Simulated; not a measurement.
**From three elastic constants to directional properties of YSb**

Level of theory: DFT PBE0, scalar-relativistic, plane waves, PAW. Cutoff 420 eV, 8×8×8 k-points (Γ-centred), Fermi-Dirac smearing of 0.15 eV. No spin polarisation.

The cell is fixed (symmetry leaves no force on the atoms) and stands under -0.2 GPa:
```xyz
2
Lattice="0.0000 3.1000 3.1000 3.1000 0.0000 3.1000 3.1000 3.1000 0.0000" Properties=species:S:1:pos:R:3 pbc="T T T"
Y     0.0000    0.0000    0.0000
Sb    3.1000    3.1000    3.1000
```

The cell is the ideal cubic rocksalt prototype; whether it is the stable structure of this composition wasn't checked. In a metal, frequencies and elastic constants depend on the k mesh and the smearing, soft modes and shear constants most.

With ions relaxed, on the cubic axes: C11 = 151.3, C12 = 19.2, C44 = 29.8 GPa. The density is 5.871 g/cm³.

Problem. Is the crystal stable against strain, and how anisotropic is it?

Solution. Born's conditions hold: C11 + 2C12 = 189.7, C11 − C12 = 132.1 and C44 = 29.8 GPa are all positive. B = (C11 + 2C12)/3 = 63.2 GPa. The two shear moduli are C44 and C′ = (C11 − C12)/2 = 66.0 GPa, so Zener's ratio is A = C44/C′ = 0.45: the shear C44 is the soft one, as in NaCl, KCl, the halide perovskites and the bcc metals V, Nb, Cr and Mo. The Cauchy pressure C12 − C44 is -10.5 GPa; it would vanish for pair forces between atoms on inversion centres at zero pressure, and a negative value is usual with directional bonding, though many-body forces give one in some ionic oxides too.

Problem. Give the sound speeds along the three symmetry directions.

Solution. The Christoffel equation gives ρv² for each branch:
```tsv
direction	branch	ρv²	GPa	v (m/s)
[100]	L	C11	151.3	5076
[100]	T (×2)	C44	29.8	2251
[110]	L	(C11 + C12 + 2C44)/2	115.0	4426
[110]	T, u ∥ [001]	C44	29.8	2251
[110]	T, u ∥ [1-10]	(C11 − C12)/2	66.0	3354
[111]	L	(C11 + 2C12 + 4C44)/3	102.9	4187
[111]	T (×2)	(C11 − C12 + C44)/3	53.9	3031
```

Problem. How does Young's modulus depend on direction?

Solution. Inverting gives S11 = 6.805, S12 = -0.767, S44 = 33.613 TPa⁻¹. Along a unit vector (l, m, n), 1/E = S11 − 2(S11 − S12 − S44/2)(l²m² + m²n² + n²l²), where the last bracket is 0, 1/4 and 1/3 for [100], [110] and [111]: E = 147, 88 and 77 GPa. With A < 1 the cube edge is stiffest. For a film on (001), the biaxial modulus is C11 + C12 − 2C12²/C11 = 166 GPa and the normal strain is −2C12/C11 = -0.25 times the in-plane one.

Cost: 2 runs of about 43 core-minutes in all, on Arm Neoverse V1 (shared hosts).